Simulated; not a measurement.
Level of theory: DFT PBE, scalar-relativistic, plane waves, PAW. Settings: cutoff 420 eV, Γ-centred meshes spaced at most about 0.3 Å⁻¹, and about 0.25 Å⁻¹ or finer for metals (2π included), Gaussian smearing. Cells run with spin keep no moment; the others have no spin polarisation.

All energies are static (0 K, no zero-point motion).

Two forms of Ti₃Br were relaxed alike.

A. Space group Pm-3n (No. 223), cubic, a = 5.135 Å. Ti has 2 Ti at 2.57 Å, 4 Br at 2.87 Å and 8 Ti at 3.14 Å; around Br lie 12 Ti at 2.87 Å.

B. Space group Fm-3m (No. 225), cubic, a = 6.533 Å. Around Ti on a site of symmetry -43m lie 4 Br at 2.83 Å, 4 Ti at 2.83 Å and 6 Ti at 3.27 Å; around Ti on a site of symmetry m-3m lie 8 Ti at 2.83 Å and 6 Br at 3.27 Å; around Br lie 8 Ti at 2.83 Å and 6 Ti at 3.27 Å.

Question: Which form is favoured at zero pressure, and by what margin per atom?

Answer: A is lower, by 284 meV/atom. A has space group Pm-3n (No. 223), 16.9 Å³/atom and no gap on its mesh; B has the BiF3 (D0_3) type, space group Fm-3m (No. 225), 17.4 Å³/atom and no gap. Counting Ti atoms around Br (those within 1.25 times the shortest such distance or 1.15 times the sum of covalent radii; a plus sign parts nearer from farther groups), A has Br 12 and B has Br 8+6. Even the lower one lies +0.19 eV/atom against the reference forms of the elements (uncorrected), so neither is stable at this level. Both come from invented guesses. Shaken at random and relaxed again, B falls into a cell with space group R3m (No. 160), 0.49 eV/atom lower and the lowest form computed, so it is a saddle point or a shallow minimum.

Cells without such a test can be saddle points. Some structure types and database cells were kept out of the candidates from the start, so a known form may be missing.
